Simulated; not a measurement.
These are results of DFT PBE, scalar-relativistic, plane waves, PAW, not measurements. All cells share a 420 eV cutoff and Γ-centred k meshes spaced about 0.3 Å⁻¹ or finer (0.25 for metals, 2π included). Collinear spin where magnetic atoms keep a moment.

Temperature and zero-point effects are left out.

Two relaxed structures of VGa2N2:

A. (ferromagnetic moments up to 0.6 μB)

Space group R-3m:H (No. 166). a = 2.975 Å, b = 2.975 Å, c = 22.003 Å, α = 90.00°, β = 90.00°, γ = 120.00°
```json
{"atom": "V", "site": "3a", "symmetry": "-3m", "x": "0.0000", "y": "0.0000", "z": "0.0000"}
{"atom": "Ga", "site": "6c", "symmetry": "3m", "x": "0.3333", "y": "0.6667", "z": "0.8851"}
{"atom": "N", "site": "6c", "symmetry": "3m", "x": "0.6667", "y": "0.3333", "z": "0.7235"}
```

B. (no moments)

Space group P4/mmm (No. 123). a = 2.626 Å, b = 2.626 Å, c = 9.078 Å, α = 90.00°, β = 90.00°, γ = 90.00°
```tsv
atom	site	symmetry	x	y	z
V	1a	4/mmm	0.0000	0.0000	0.0000
Ga	2h	4mm	0.5000	0.5000	0.6633
N	2h	4mm	0.5000	0.5000	0.1188
```

Question: Which form is favoured at zero pressure, and by what margin per atom?

Answer: A is lower, by 209 meV/atom. A has space group R-3m (No. 166), 11.2 Å³/atom and no gap on its mesh; B has space group P4/mmm (No. 123), 12.5 Å³/atom and no gap. Counting N atoms around Ga and V (those within 1.25 times the shortest such distance or 1.15 times the sum of covalent radii, 1.27 where that leaves under three), A has V 6, Ga 3 and B has V 8, Ga 1. Their magnetic states differ too, which can make part of the margin. The denser one is the lower, and pressure would at first widen the difference. Both come from trial cells of a structure search, whose lowest cell (P-3m1, 12.5 Å³/atom) lies 29 meV/atom below the lower of the two.

Another magnetic order may lie lower. Trial moments fell under 0.15 μB along the way in P4/mmm; another start might hold them. Cells relaxed within their symmetry can be saddle points. Some structure types and database cells were kept out of the candidates from the start, so a known form may be missing.

Time and hardware: 4 of the runs behind this (PBE cell relaxation; inputs of 5 atoms) took 38 s to 3.9 min of wall time each, on one thread of Intel Xeon 6975P-C (Granite Rapids). Launch command: `dft run input.yaml --threads 1 --pin off --max-ram 2560MiB --backend cpu --events-out ev --progress --plain --runs-dir out`. The hosts were shared, so the times are rough. The program was a development build.
